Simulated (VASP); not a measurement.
# Pb₈H: nudged elastic band

Pb₈H, defect, 9 atoms in the cell. PBE, nudged elastic band; PAW potentials Pb_d, H (PBE set).

Path: an interstitial H atom hops to the next site of its kind; Moving images: 3.

## Input

INCAR.step1:
```
PREC     = Normal         # precision mode
ENCUT    = 400            # plane-wave cutoff, eV
EDIFF    = 1E-6           # SCF threshold, eV
ISMEAR   = 1              # smearing method
SIGMA    = 0.1            # smearing width, eV
LREAL    = False          # projectors in reciprocal space
LASPH    = True           # aspherical terms in the spheres
NELM     = 100            # most SCF steps
ALGO     = Normal         # electronic algorithm
LWAVE    = False          # write WAVECAR
LCHARG   = False          # write CHGCAR
IBRION   = 2              # ionic algorithm
NSW      = 100            # ionic steps
ISIF     = 2              # what is computed and relaxed
EDIFFG   = -0.02          # ionic threshold
POTIM    = 0.5            # step
KPAR     = 6             
```

INCAR.step3, as INCAR.step1 but for:
```
- IBRION = 2
- NSW = 100
- ISIF = 2
- EDIFFG = -0.02
- POTIM = 0.5
- KPAR = 6
+ IBRION = 1
+ POTIM = 0.3
+ NSW = 200
+ EDIFFG = -0.05
+ SPRING = -5
+ IMAGES = 3
+ KPAR = 2
```

KPOINTS:
```
Automatic mesh
0
Gamma
  4 4 4
  0 0 0
```

00/POSCAR:
```
HPb8
1.0
    0.0000000000      4.9500400000      4.9500400000
    4.9500400000      0.0000000000      4.9500400000
    4.9500400000      4.9500400000      0.0000000000
Pb H
8 1
Direct
    0.0000000000      0.0000000000      0.0000000000
    0.9986537056      0.9986537056      0.5013462944
    0.9986537056      0.5013462944      0.9986537056
    0.9986537056      0.5013462944      0.5013462944
    0.5013462944      0.9986537056      0.9986537056
    0.5013462944      0.9986537056      0.5013462944
    0.5013462944      0.5013462944      0.9986537056
    0.5000000000      0.5000000000      0.5000000000
    0.2500000000      0.2500000000      0.2500000000
```

01/POSCAR:
```
HPb8
1.0
    0.0000000000      4.9500400000      4.9500400000
    4.9500400000      0.0000000000      4.9500400000
    4.9500400000      4.9500400000      0.0000000000
Pb H
8 1
Direct
    0.0173018284     -0.0010537288     -0.0010562946
    1.0043700660      0.9690091453      0.5309908213
    1.0043700325      0.5309908548      0.9690091787
    1.0139707471      0.5048810113      0.5048835813
    0.5237353397      0.9951189889      0.9951164185
    0.5140461064      1.0010585520      0.4989414228
    0.5140460813      0.4989414480      1.0010585772
    0.5151918050      0.5010537291      0.5010562943
    0.1429679936      0.2500000000      0.2500000000
```

02/POSCAR:
```
HPb8
1.0
    0.0000000000      4.9500400000      4.9500400000
    4.9500400000      0.0000000000      4.9500400000
    4.9500400000      4.9500400000      0.0000000000
Pb H
8 1
Direct
    0.0288372052     -0.0025905620     -0.0025929551
    1.0282708824      0.9488392195      0.5511607425
    1.0282708444      0.5511607805      0.9488392575
    1.0273788102      0.5025557745      0.5025581679
    0.5324927525      0.9974442321      0.9974418255
    0.5266373192      0.9996592547      0.5003407208
    0.5266372947      0.5003407454      0.9996592792
    0.5236536882      0.5025905577      0.5025929594
    0.0278212033      0.2500000000      0.2500000000
```

03/POSCAR:
```
HPb8
1.0
    0.0000000000      4.9500400000      4.9500400000
    4.9500400000      0.0000000000      4.9500400000
    4.9500400000      4.9500400000      0.0000000000
Pb H
8 1
Direct
    0.0416468064     -0.0048881273     -0.0048857437
    1.0512709809      0.9690176734      0.5309823249
    1.0512709488      0.5309823254      0.9690176762
    1.0383129191      0.5010541072      0.5010517273
    0.5404187545      0.9989483667      0.9989457988
    0.5413051784      1.0010570842      0.4989429146
    0.5413052013      0.4989429157      1.0010570856
    0.5318729363      0.5048856502      0.5048882210
   -0.0874037257      0.2500000051      0.2499999947
```

04/POSCAR:
```
HPb8
1.0
    0.0000000000      4.9500400000      4.9500400000
    4.9500400000      0.0000000000      4.9500400000
    4.9500400000      4.9500400000      0.0000000000
Pb H
8 1
Direct
    0.0569065649     -0.0013510093     -0.0013510093
    1.0569065649      0.9986489907      0.5013510093
    1.0569065649      0.5013510093      0.9986489907
    1.0555555556      0.5000000000      0.5000000000
    0.5555555556      1.0000000000      1.0000000000
    0.5542045462      0.9986489907      0.5013510093
    0.5542045462      0.5013510093      0.9986489907
    0.5542045462      0.5013510093      0.5013510093
   -0.1944444444      0.2500000000      0.2500000000
```

POSCAR.step1:
```
HPb8
1.0
    0.0000000000      4.9500400000      4.9500400000
    4.9500400000      0.0000000000      4.9500400000
    4.9500400000      4.9500400000      0.0000000000
Pb H
8 1
Direct
    0.0000000000      0.0000000000      0.0000000000
    0.0000000000      0.0000000000      0.5000000000
    0.0000000000      0.5000000000      0.0000000000
    0.0000000000      0.5000000000      0.5000000000
    0.5000000000      0.0000000000      0.0000000000
    0.5000000000      0.0000000000      0.5000000000
    0.5000000000      0.5000000000      0.0000000000
    0.5000000000      0.5000000000      0.5000000000
    0.2500000000      0.2500000000      0.2500000000
```

POSCAR.step2:
```
HPb8
1.0
    0.0000000000      4.9500400000      4.9500400000
    4.9500400000      0.0000000000      4.9500400000
    4.9500400000      4.9500400000      0.0000000000
Pb H
8 1
Direct
    0.0000000000      0.0000000000      0.0000000000
    0.0000000000      0.0000000000      0.5000000000
    0.0000000000      0.5000000000      0.0000000000
    0.0000000000      0.5000000000      0.5000000000
    0.5000000000      0.0000000000      0.0000000000
    0.5000000000      0.0000000000      0.5000000000
    0.5000000000      0.5000000000      0.0000000000
    0.5000000000      0.5000000000      0.5000000000
   -0.2500000000      0.2500000000      0.2500000000
```

Commands (each step's output is kept before the next begins):
```
cat potpaw_PBE.64/Pb_d/POTCAR potpaw_PBE.64/H/POTCAR > POTCAR
cp INCAR.step1 INCAR
cp POSCAR.step1 POSCAR
mpirun -np 6 vasp_std > vasp.out
cp POSCAR.step2 POSCAR
mpirun -np 6 vasp_std > vasp.out
# 00 and 04 hold the relaxed ends, the second shifted as a whole so that the mean position stays; the images between are interpolated (pair-distance (IDPP))
cp INCAR.step3 INCAR
mpirun -np 6 vasp_std > vasp.out
```

## Result

- Barrier (eV): 0.249
- Barrier of the reverse step (eV): 0.249
- Energy of the second end over the first (eV): 0.000
- Top of the path (share of its length): 0.50
- Length of the path (Å): 3.35
- Steps of the band: 9
- Ionic steps, all stages: 15
- Electronic steps, all stages: 242

Energy along the relaxed band:

| Image | Distance along the path (Å) | Energy above the first end (eV) | Slope along the path (eV/Å) | Largest force across the path (eV/Å) |
|---|---|---|---|---|
| 0 | 0.000 | 0.000 | relaxed end |  |
| 1 | 0.835 | 0.099 | 0.204 | 0.037 |
| 2 | 1.674 | 0.249 | -0.001 | 0.036 |
| 3 | 2.513 | 0.099 | -0.204 | 0.036 |
| 4 | 3.348 | -0.000 | relaxed end |  |

The two ends have the same energy within 0.01 eV.

Limits: the cell holds 9 atoms, so the vacancy or interstitial meets its own images and the barrier isn't that of a lone defect; the middle image stays on the straight, symmetric line between the sites; a way around it wasn't tried.

VASP 6.6.1 took 296 s on 6 cores (AMD EPYC 9R45 (Zen 5)), a shared host.
